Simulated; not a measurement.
These are results of DFT PBE, scalar-relativistic, plane waves, PAW, not measurements. Settings: cutoff 420 eV, Γ-centred meshes spaced at most about 0.3 Å⁻¹, and about 0.25 Å⁻¹ or finer for metals (2π included), Gaussian smearing. Spin is collinear in cells that carry moments; the others ran without spin or lost their moments.

These are static total energies at zero pressure.

Two relaxed structures of TiGeRu₄:

A. (parallel moments up to 0.5 μB)

Space group P4mm (No. 99). a = 3.287 Å, b = 3.287 Å, c = 8.156 Å, α = 90.00°, β = 90.00°, γ = 90.00°
```json
{"atom": "Ti", "site": "1b", "symmetry": "4mm", "x": "0.5000", "y": "0.5000", "z": "0.5929"}
{"atom": "Ge", "site": "1a", "symmetry": "4mm", "x": "0.0000", "y": "0.0000", "z": "0.4048"}
{"atom": "Ru", "site": "1b", "symmetry": "4mm", "x": "0.5000", "y": "0.5000", "z": "0.2677"}
{"atom": "Ru", "site": "1a", "symmetry": "4mm", "x": "0.0000", "y": "0.0000", "z": "0.7386"}
{"atom": "Ru", "site": "1b", "symmetry": "4mm", "x": "0.5000", "y": "0.5000", "z": "0.9297"}
{"atom": "Ru", "site": "1a", "symmetry": "4mm", "x": "0.0000", "y": "0.0000", "z": "0.0664"}
```

B. (no moments)

Space group P4/mmm (No. 123). a = 3.003 Å, b = 3.003 Å, c = 9.489 Å, α = 90.00°, β = 90.00°, γ = 90.00°
| atom | site | symmetry | x | y | z |
| --- | --- | --- | --- | --- | --- |
| Ti | 1a | 4/mmm | 0.0000 | 0.0000 | 0.0000 |
| Ge | 1d | 4/mmm | 0.5000 | 0.5000 | 0.5000 |
| Ru | 2h | 4mm | 0.5000 | 0.5000 | 0.1580 |
| Ru | 2g | 4mm | 0.0000 | 0.0000 | 0.3482 |

Problem. Which would you expect to be lower, and how large is the difference?

Solution. B is lower, by 103 meV/atom. A has space group P4mm (No. 99), 14.7 Å³/atom and no gap on its mesh; B has space group P4/mmm (No. 123), 14.3 Å³/atom and no gap. Counting Ru or Ti atoms around Ge (for each partner element, those within 1.25 times its shortest distance or 1.15 times the sum of covalent radii, where it is the nearest in units of that sum or under 1.3), A has Ge 10 and B has Ge 8. Their magnetic states differ too. Both come from invented guesses. The lowest form computed is the arrangement of B in a distorted form (Pmma), 19 meV/atom below it.

The magnetic state reached may not be the lowest. Cells relaxed within their symmetry can be saddle points. Some candidate types were left out of the draw beforehand, so a known form may be missing.
